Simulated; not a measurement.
## Structures of PbSe$_{3}$: which is lowest?

Plane-wave DFT with scalar-relativistic PAW potentials, cutoff 420 eV, Γ-centred meshes chosen by cell and gap, Gaussian smearing with energies taken to zero width. Every cell was relaxed (cell and atoms) in a run of its own, within the symmetry of its start. Functional: PBE.

Relaxed structures (starts from databases or built by putting these elements on another compound's sites):
A. Pm-3m, 4 atoms in the computed cell, a = 4.594 Å; sites (symmetry × multiplicity) Pb m-3m × 1, Se 4/mm.m × 3; start: built
B. Fm-3m, 4 atoms in the computed cell, a = 7.247 Å; sites (symmetry × multiplicity) Pb m-3m × 4, Se -43m × 8 + m-3m × 4; start: built

Problem. Rank them by energy. Could pressure change the order?

Solution.
| structure | group | E − E(lowest) (meV/atom) | V (Å³/atom) | gap on mesh (eV) |
| --- | --- | --- | --- | --- |
| B | Fm-3m | 0.0 | 23.78 | 0.00 |
| A | Pm-3m | 41 | 24.24 | 0.00 |

B is lowest, 41 meV/atom under A. The lowest is also the densest of these, so pressure wouldn't bring one of the others in at first order. Other structures may lie lower than all of these, and vibrations aren't counted.

Spin-orbit coupling is left out, which matters for the bands of heavy elements. For Tl, Pb and Bi spin-orbit coupling shifts energies too.

Timing: of two timed runs behind this (PBE cell relaxation; inputs of 4 atoms), the shorter took 22 s of wall time and the longer 56 s, on one thread of Arm Neoverse V2. Launch command: `dft run input.yaml --threads 1 --pin off --max-ram 2560MiB --backend cpu --events-out ev --progress --plain --runs-dir out`. The hosts were shared with other jobs. The program was a development build.
